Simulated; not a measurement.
Theory: DFT PBE, scalar-relativistic, plane waves, PAW. All cells share a 420 eV cutoff and Γ-centred k meshes spaced at most about 0.3 Å⁻¹ (2π included). No spin polarisation.

All energies are static (0 K, no zero-point motion).

Two relaxed structures of GeN:

A.

```yaml
crystal:
  lattice:
    - [-1.54757, 3.82891, 2.57040]
    - [1.54757, -3.82891, 2.57040]
    - [1.54757, 3.82891, -2.57040]
  atoms:
    - { symbol: Ge, position: [0.27078, 0.60614, 0.66465] }
    - { symbol: Ge, position: [0.94149, 0.60614, 0.33535] }
    - { symbol: N, position: [0.01115, 0.26258, 0.74857] }
    - { symbol: N, position: [0.51401, 0.26258, 0.25143] }
```

B.

```yaml
crystal:
  lattice:
    - [5.05388, 0.00000, 0.00000]
    - [0.00000, 7.79540, 0.00000]
    - [0.00000, 0.00000, 3.09764]
  atoms:
    - { symbol: Ge, position: [0.95013, 0.84300, 0.00000] }
    - { symbol: Ge, position: [0.45013, 0.65700, 0.50000] }
    - { symbol: Ge, position: [0.54987, 0.34300, 0.50000] }
    - { symbol: Ge, position: [0.04987, 0.15700, 0.00000] }
    - { symbol: N, position: [0.26540, 0.71393, 0.00000] }
    - { symbol: N, position: [0.76540, 0.78607, 0.50000] }
    - { symbol: N, position: [0.23460, 0.21393, 0.50000] }
    - { symbol: N, position: [0.73460, 0.28607, 0.00000] }
```

Question: Which is lower in energy, and by how much?

Answer: B is lower, by 8 meV/atom. A has space group Imm2 (No. 44), 15.2 Å³/atom and a gap of 0.66 eV on its mesh; B has space group Pnnm (No. 58), 15.3 Å³/atom and a gap of 0.54 eV. Counting N atoms around Ge (those within 1.25 times the shortest such distance or 1.15 times the sum of covalent radii), A and B both have Ge 3. A and B both hold Ge–Ge pairs. Even the lower one lies +0.08 eV/atom against the reference forms of the elements (uncorrected), a margin that errors in the energy of the gaseous reference can exceed. Both come from invented guesses. Shaken at random and relaxed again, A came back.

Kohn–Sham gaps at this level usually fall short of measured ones. Cells without such a test can be saddle points.

Both structures are built from the same units: each Ge binds three N and one Ge in a distorted tetrahedron, and each N bridges three Ge in a nearly planar arrangement. This makes GeN electron-precise. Three of germanium's four valence electrons go into polar Ge–N bonds and the fourth into a Ge–Ge single bond, so germanium is formally trivalent and a gap is expected in both cells.

The structures differ mainly in how the puckered GeN sheets are joined through the Ge–Ge bonds. The nitrogen neighbours at the two ends of each bond are eclipsed in A, related by a mirror plane, but staggered in B, related by an inversion centre. Relief of torsional repulsion probably contributes to B's advantage, though long-range electrostatics may also matter. With the local bonding otherwise so alike, a difference of only 8 meV/atom is reasonable, and it suggests competing stacking variants rather than a decisive preference. Neither result tests disproportionation into Ge and the well-known nitride Ge₃N₄, the more relevant decomposition route.
